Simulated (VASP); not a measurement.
Crystal: Si7B.

```
Si B
1.0
     5.80544    0.00000    0.00000
    -2.90272    5.02766    0.00000
     0.00000    0.00000    4.88636
Si B
7 1
Direct
  0.50063 0.00127 0.50000
  0.99873 0.49937 0.50000
  0.50063 0.49937 0.50000
  0.16926 0.83074 0.00000
  0.66147 0.83074 0.00000
  0.16926 0.33853 0.00000
  0.66667 0.33333 0.00000
  0.00000 0.00000 0.50000
```

The cell was built by a generator and needn't be a form met in nature.

```yaml
Program: VASP 6.6.1
Task: relaxation of cell and atoms
Functional: PBE
Potentials_or_basis: VASP PAW PBE potentials, release 64 (Si, B)
Cutoff: 520 eV
k_mesh: 4 × 4 × 4
Occupations: gaussian, width 0.15 eV
Spin: no spin polarisation
```

At the start: pressure -14.3 GPa; volume 17.83 Å³/atom.

Problem. How do energy, volume and symmetry change on relaxing?

Solution. Over 7 steps the energy falls by 275.3 meV/atom and the volume is 13.26 Å³/atom (-25.6 %); space group P-6m2 (No. 187, to 0.05 Å).

The path:
```csv
step,energy change (eV),largest force (eV/Å),pressure (GPa),volume (Å³)
1,0.0000,0.2801,-14.28,142.62
2,-2.0376,0.5834,-4.16,112.25
3,-2.1036,0.6121,-0.28,107.39
4,-2.1768,0.3337,0.21,106.33
5,-2.1924,0.1730,0.41,105.67
6,-2.1930,0.1780,0.46,105.51
7,-2.2022,0.0641,0.23,106.06
```

Final structure:
```xyz
8
Lattice="5.2579 0.0000 0.0000 -2.6289 4.5535 0.0000 0.0000 0.0000 4.4298" Properties=species:S:1:pos:R:3 pbc="T T T"
Si    0.0000    4.5327    2.2149
Si   -1.2965    2.2871    2.2149
Si    1.2965    2.2871    2.2149
Si   -1.3640    3.8231    0.0000
Si    1.3640    3.8231    0.0000
Si    0.0000    1.4606    0.0000
Si    2.6289    1.5178    0.0000
B     0.0000    0.0000    2.2149
```

Caveat: the volume moved by over 15 % at a fixed basis, so the end points are rough.

Cost: the PBE cell relaxation behind this (8 atoms in its input) needed 44 s (wall time) on one MPI rank of Intel Xeon Platinum 8488C (Sapphire Rapids). Launch command: `mpirun -np 1 vasp_std > vasp.out`. The host was shared, so the time is rough.
